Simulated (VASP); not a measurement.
Pd (an interface model), 11 atoms in the cell. The cell holds a interface, 11 atoms: a = 2.785 Å, b = 2.785 Å, c = 25.080 Å, α = 90.00°, β = 90.00°, γ = 120.00°. The cell was built by a generator and needn't be a form met in nature.

```yaml
Program: VASP 6.6.1
Task: single point
Functional: PBE
Potentials_or_basis: VASP PAW PBE potentials, release 64 (Pd)
Cutoff: 520 eV
k_mesh: 28 × 28 × 5
Occupations: methfessel-paxton, width 0.1 eV
Spin: no spin polarisation
Dipole_correction: no
Further_INCAR_settings: ALGO = Normal; EDIFF = 1e-06
```

Potentials or basis: VASP PAW PBE potentials, release 64 (Pd).

Run with:

```console
$ cat potpaw_PBE.64/Pd/POTCAR > POTCAR
$ mpirun -np 8 vasp_std > vasp.out
```

Hardware: 8 MPI ranks on AMD EPYC 9R45 96-Core Processor (Zen 5), on a shared host.

Q: How long does it take, and how much memory?

A: Run time: 15 min on 8 MPI ranks on AMD EPYC 9R45 96-Core Processor (Zen 5) (shared host), peak memory 2.3 GiB a rank. Counts: scf iterations 30, k points 370.
